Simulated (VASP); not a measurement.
# N on the Si site in a supercell of TiSi2, part 2 of 6

Wanted: what N on the Si site costs in TiSi2 and how the lattice relaxes round it. The start is a computed cell from the Materials Project.

VASP 6.6.1, plane waves and PAW; the level of theory is named at each step.

So far. Step 2 (The host at zero pressure): The run ended after 6 ionic steps, 0.008 eV below its first step, once forces and stress met EDIFFG = -0.02.

**3. The perfect supercell**

Level of this step: PBE; plane waves and PAW (Ti, Si) (VASP).

System of this step: TiSi2. The structure is orthorhombic, space group Cmcm (No. 63). Conventional cell: a = 3.548 Å, b = 13.513 Å, c = 3.582 Å, α = 90.00°, β = 90.00°, γ = 90.00°. Ti has 10 Si at 2.59 to 2.82 Å nearest. Si has 4 Si at 2.52 Å and 4 Ti at 2.67 Å nearest. Nearest to Si lie 2 Si at 2.40 Å and 6 Ti at 2.59 to 2.82 Å. Farther neighbours are not listed.

The same cell, mesh and cutoff without the defect give the energy to subtract and, in a gapped host, the band edges to count from, so that most errors cancel.

Contents of INCAR:

```
SYSTEM = TiSi2
PREC = Normal
ENCUT = 400
EDIFF = 1E-05
NELM = 120
ISMEAR = 1
SIGMA = 0.2
LREAL = Auto
ALGO = Fast
GGA = PE
NBANDS = 100
LASPH = .TRUE.
LORBIT = 11
LWAVE = .FALSE.
LCHARG = .FALSE.
KPAR = 4
```

Contents of POSCAR:

```
TiSi2
1.0
    1.7737668717      6.7567281336      3.5824344540
    1.7737668717     -6.7567281336      3.5824344540
   10.6426012302      0.0000000000      0.0000000000
Ti Si
12 24
Direct
    0.5220695243      0.7279304757      0.1250000000
    0.5220695243      0.7279304757      0.4583333333
    0.0220695243      0.2279304757      0.2916666667
    0.5220695243      0.7279304757      0.7916666667
    0.0220695243      0.2279304757      0.6250000000
    0.0220695243      0.2279304757      0.9583333333
    0.9779304757      0.7720695243      0.0416666667
    0.9779304757      0.7720695243      0.3750000000
    0.4779304757      0.2720695243      0.2083333333
    0.9779304757      0.7720695243      0.7083333333
    0.4779304757      0.2720695243      0.5416666667
    0.4779304757      0.2720695243      0.8750000000
    0.8745633847      0.3754366153      0.1250000000
    0.8745633847      0.3754366153      0.4583333333
    0.3745633847      0.8754366153      0.2916666667
    0.8745633847      0.3754366153      0.7916666667
    0.3745633847      0.8754366153      0.6250000000
    0.3745633847      0.8754366153      0.9583333333
    0.6254366153      0.1245633847      0.0416666667
    0.6254366153      0.1245633847      0.3750000000
    0.1254366153      0.6245633847      0.2083333333
    0.6254366153      0.1245633847      0.7083333333
    0.1254366153      0.6245633847      0.5416666667
    0.1254366153      0.6245633847      0.8750000000
    0.1843737396      0.0656262604      0.1250000000
    0.1843737396      0.0656262604      0.4583333333
    0.6843737396      0.5656262604      0.2916666667
    0.1843737396      0.0656262604      0.7916666667
    0.6843737396      0.5656262604      0.6250000000
    0.6843737396      0.5656262604      0.9583333333
    0.3156262604      0.4343737396      0.0416666667
    0.3156262604      0.4343737396      0.3750000000
    0.8156262604      0.9343737396      0.2083333333
    0.3156262604      0.4343737396      0.7083333333
    0.8156262604      0.9343737396      0.5416666667
    0.8156262604      0.9343737396      0.8750000000
```

Contents of KPOINTS:

```
Automatic mesh
0
Gamma
4 4 3
0 0 0
```

The projector-augmented-wave data sets are Ti and Si (PBE family, release 64).

Launch:

```sh
> mpirun -np 4 vasp_std
```

Output:

```text
[banner, memory and clock lines left out]
running    4 mpi-ranks, on    1 nodes
 distrk:  each k-point on    1 cores,    4 groups
 distr:  one band on    1 cores,    1 groups

 POSCAR found type information on POSCAR TiSi
 POSCAR found :  2 types and      36 ions
 LDA part: xc-table for (Slater+PW92), standard interpolation
 POSCAR, INCAR and KPOINTS ok, starting setup
 FFT: planning ... GRIDC
 FFT: planning ... GRID_SOFT
 FFT: planning ... GRID
 WAVECAR not read
 entering main loop
       N       E                     dE             d eps       ncg     rms          rms(c)
DAV:   1     0.774541522827E+03    0.77454E+03   -0.41284E+04  3400   0.102E+03
DAV:   2    -0.118869507374E+03   -0.89341E+03   -0.85183E+03  3400   0.270E+02
DAV:   3    -0.259902654015E+03   -0.14103E+03   -0.13473E+03  4820   0.936E+01
DAV:   4    -0.266339631216E+03   -0.64370E+01   -0.63165E+01  4416   0.206E+01
DAV:   5    -0.266470610774E+03   -0.13098E+00   -0.13035E+00  4360   0.314E+00    0.594E+01
RMM:   6    -0.243034613406E+03    0.23436E+02   -0.17112E+02  3974   0.397E+01    0.110E+01
RMM:   7    -0.243325828389E+03   -0.29121E+00   -0.26121E+01  3861   0.166E+01    0.148E+01
RMM:   8    -0.243639226851E+03   -0.31340E+00   -0.70424E+00  4004   0.443E+00    0.585E+00
RMM:   9    -0.243681439477E+03   -0.42213E-01   -0.35549E+00  3722   0.675E+00    0.822E+00
RMM:  10    -0.243567257910E+03    0.11418E+00   -0.46529E-01  3914   0.247E+00    0.302E+00
RMM:  11    -0.243504362164E+03    0.62896E-01   -0.72134E-01  4155   0.252E+00    0.970E-01
RMM:  12    -0.243494297887E+03    0.10064E-01   -0.99766E-02  4049   0.114E+00    0.530E-01
RMM:  13    -0.243496179418E+03   -0.18815E-02   -0.25356E-02  4222   0.324E-01    0.455E-01
RMM:  14    -0.243496659676E+03   -0.48026E-03   -0.42820E-03  4493   0.159E-01    0.481E-01
RMM:  15    -0.243496491465E+03    0.16821E-03   -0.39013E-03  4125   0.197E-01    0.358E-01
RMM:  16    -0.243496660534E+03   -0.16907E-03   -0.16178E-03  4225   0.742E-02    0.286E-01
RMM:  17    -0.243496468871E+03    0.19166E-03   -0.29208E-04  4067   0.610E-02    0.236E-01
RMM:  18    -0.243496416130E+03    0.52741E-04   -0.14757E-04  3970   0.289E-02    0.213E-01
RMM:  19    -0.243496425794E+03   -0.96641E-05   -0.29213E-05  3270   0.180E-02
   1 F= -.24349643E+03 E0= -.24349347E+03  d E =-.886416E-02
```

It took 1.7 min on 4 MPI ranks of Intel Xeon 6975P-C (Granite Rapids), shared host; peak memory 2.1 GiB.

Parts of OUTCAR (step 3):

```text
  LATTYP: Found a base centered monoclinic cell.
 ALAT       =     7.9950198330
 B/A-ratio  =     1.6902342395
 C/A-ratio  =     1.2612124465
 COS(beta)  =    -0.3245632138

 Subroutine GETGRP returns: Found  4 space group operations
 (whereof  2 operations were pure point group operations)

The static configuration has the point symmetry S_2 .
 The point group associated with its full space group is C_2h.

 Found     17 irreducible k-points:

   k-points           NKPTS =     17   k-points in BZ     NKDIM =     17   number of bands    NBANDS=    100

   dimension x,y,z NGX =    40 NGY =   40 NGZ =   54
   dimension x,y,z NGXF=    80 NGYF=   80 NGZF=  108

   ENCUT  =  400.0 eV  29.40 Ry    5.42 a.u.  12.80 12.80 17.36*2*pi/ulx,y,z

   NELECT =     144.0000    total number of electrons

 E-fermi :   8.2503

 k-point     1 :       0.0000    0.0000    0.0000
  band No.  band energies     occupation
    ...
     67       6.7552      2.00000
     68       6.8238      2.00000
     69       6.8238      2.00000
     70       7.3958      2.00000
     71       7.3958      2.00000
     72       8.6848     -0.00881
     73       8.7470     -0.00249
     74       8.7470     -0.00249
     75       8.9205     -0.00002
     76       8.9205     -0.00002
    ...

 k-point     2 :       0.2500    0.0000    0.0000
  band No.  band energies     occupation
    ...
     69       7.2019      2.00000
     70       7.3047      2.00000
     71       8.2173      1.27443
     72       8.2655      0.87108
     73       8.2736      0.80388
     74       8.6390     -0.01911
     75       8.7233     -0.00414
     76       8.7440     -0.00266
     77       8.8268     -0.00035
     78       8.8731     -0.00010
    ...

  Total       -0.2192531      0.9011709     -0.3678766      0.0000000      0.0000000      0.0454506
  in kB       -0.6818107      2.8023685     -1.1439847      0.0000000      0.0000000      0.1413377
  external PRESSURE =       0.3255244 kB  Pullay stress =       0.0000000 kB

  energy-cutoff  :      400.00
  volume of cell :      515.22
      direct lattice vectors                 reciprocal lattice vectors
     1.773766872  6.756728134  3.582434454     0.000000000  0.074000313  0.139569895
     1.773766872 -6.756728134  3.582434454     0.000000000 -0.074000313  0.139569895
    10.642601230  0.000000000  0.000000000     0.093961991  0.000000000 -0.046523298

 POSITION                                       TOTAL-FORCE (eV/Angst)
 -----------------------------------------------------------------------------------
      3.54753     -1.39095      4.47804        -0.000000     -0.010215      0.000000
      7.09507     -1.39095      4.47804         0.000000     -0.010215      0.000000
      3.54753     -1.39095      0.89561        -0.000000     -0.010215      0.000000
     10.64260     -1.39095      4.47804        -0.000000     -0.010215      0.000000
      7.09507     -1.39095      0.89561        -0.000000     -0.010215      0.000000
     10.64260     -1.39095      0.89561         0.000000     -0.010215      0.000000
      3.54753      1.39095      6.26926        -0.000000      0.010215      0.000000
      7.09507      1.39095      6.26926         0.000000      0.010215      0.000000
      3.54753      1.39095      2.68683        -0.000000      0.010215      0.000000
     10.64260      1.39095      6.26926         0.000000      0.010215      0.000000
      7.09507      1.39095      2.68683         0.000000      0.010215      0.000000
     10.64260      1.39095      2.68683         0.000000      0.010215      0.000000
      3.54753      3.37246      4.47804         0.000000      0.015389      0.000000
      7.09507      3.37246      4.47804         0.000000      0.015389      0.000000
      5.32130     -3.38426      4.47804        -0.000000      0.015389      0.000000
     10.64260      3.37246      4.47804         0.000000      0.015389      0.000000
      8.86883     -3.38426      4.47804         0.000000      0.015389      0.000000
     12.41637     -3.38426      4.47804        -0.000000      0.015389      0.000000
      1.77377      3.38426      2.68683         0.000000     -0.015389      0.000000
      5.32130      3.38426      2.68683         0.000000     -0.015389      0.000000
      3.54753     -3.37246      2.68683        -0.000000     -0.015389      0.000000
      8.86883      3.38426      2.68683        -0.000000     -0.015389      0.000000
      7.09507     -3.37246      2.68683         0.000000     -0.015389      0.000000
     10.64260     -3.37246      2.68683        -0.000000     -0.015389      0.000000
      1.77377      0.80234      0.89561         0.000000     -0.039392      0.000000
      5.32130      0.80234      0.89561         0.000000     -0.039392      0.000000
      5.32130      0.80234      4.47804        -0.000000     -0.039392      0.000000
      8.86883      0.80234      0.89561         0.000000     -0.039392      0.000000
      8.86883      0.80234      4.47804         0.000000     -0.039392      0.000000
     12.41637      0.80234      4.47804        -0.000000     -0.039392      0.000000
      1.77377     -0.80234      2.68683        -0.000000      0.039392      0.000000
      5.32130     -0.80234      2.68683        -0.000000      0.039392      0.000000
      5.32130     -0.80234      6.26926         0.000000      0.039392      0.000000
      8.86883     -0.80234      2.68683        -0.000000      0.039392      0.000000
      8.86883     -0.80234      6.26926        -0.000000      0.039392      0.000000
     12.41637     -0.80234      6.26926         0.000000      0.039392      0.000000
 -----------------------------------------------------------------------------------
    total drift:                                0.000000      0.000000     -0.000000

  FREE ENERGIE OF THE ION-ELECTRON SYSTEM (eV)
  ---------------------------------------------------
  free  energy   TOTEN  =      -243.4964257937 eV

  energy  without entropy=     -243.4875616373  energy(sigma->0) =     -243.49347107

 total charge
# of ion       s       p       d       tot
------------------------------------------
    1        0.403   0.623   2.782   3.808
    2        0.403   0.623   2.782   3.808
    3        0.403   0.623   2.782   3.808
    4        0.403   0.623   2.782   3.808
    5        0.403   0.623   2.782   3.808
    6        0.403   0.623   2.782   3.808
    7        0.403   0.623   2.782   3.808
    8        0.403   0.623   2.782   3.808
    9        0.403   0.623   2.782   3.808
   10        0.403   0.623   2.782   3.808
   11        0.403   0.623   2.782   3.808
   12        0.403   0.623   2.782   3.808
   13        0.749   0.878   0.000   1.626
   14        0.749   0.878   0.000   1.626
   15        0.749   0.878   0.000   1.626
   16        0.749   0.878   0.000   1.626
   17        0.749   0.878   0.000   1.626
   18        0.749   0.878   0.000   1.626
   19        0.749   0.878   0.000   1.626
   20        0.749   0.878   0.000   1.626
   21        0.749   0.878   0.000   1.626
   22        0.749   0.878   0.000   1.626
   23        0.749   0.878   0.000   1.626
   24        0.749   0.878   0.000   1.626
   25        0.771   0.905   0.000   1.676
   26        0.771   0.905   0.000   1.676
   27        0.771   0.905   0.000   1.676
   28        0.771   0.905   0.000   1.676
   29        0.771   0.905   0.000   1.676
   30        0.771   0.905   0.000   1.676
   31        0.771   0.905   0.000   1.676
   32        0.771   0.905   0.000   1.676
   33        0.771   0.905   0.000   1.676
   34        0.771   0.905   0.000   1.676
   35        0.771   0.905   0.000   1.676
   36        0.771   0.905   0.000   1.676
--------------------------------------------------
tot         23.076  28.857  33.389  85.322

[... 7 further parts left out ...]
```

This step gave:

* electronic cycles: 19
* electrons: 144
* free energy (TOTEN): -243.4964 eV
* energy at zero smearing: -243.4935 eV

The host is treated as a metal, as its relaxation found a gap under 0.3 eV or none, and only the neutral defect is run.

(Part 2 of 6 ends here.)

[Lines on the potential files, build, host, timing and source positions are cut from VASP's logs without a mark.]

[Logs are printed without paths, hosts, clocks, repeated set-up lines and the standing remarks that a program may print on its own settings, such as how far it seeks lower states.]

[Hosts, paths, dates, database ids (printed as entryN), source tags and the programs' standing remarks are cut or masked in the printed files.]

[In band tables of VASP the shares of atoms and orbitals are scaled to a sum of 1 inside the atoms' spheres.]

[Runs that stopped without an error message from VASP are left out.]
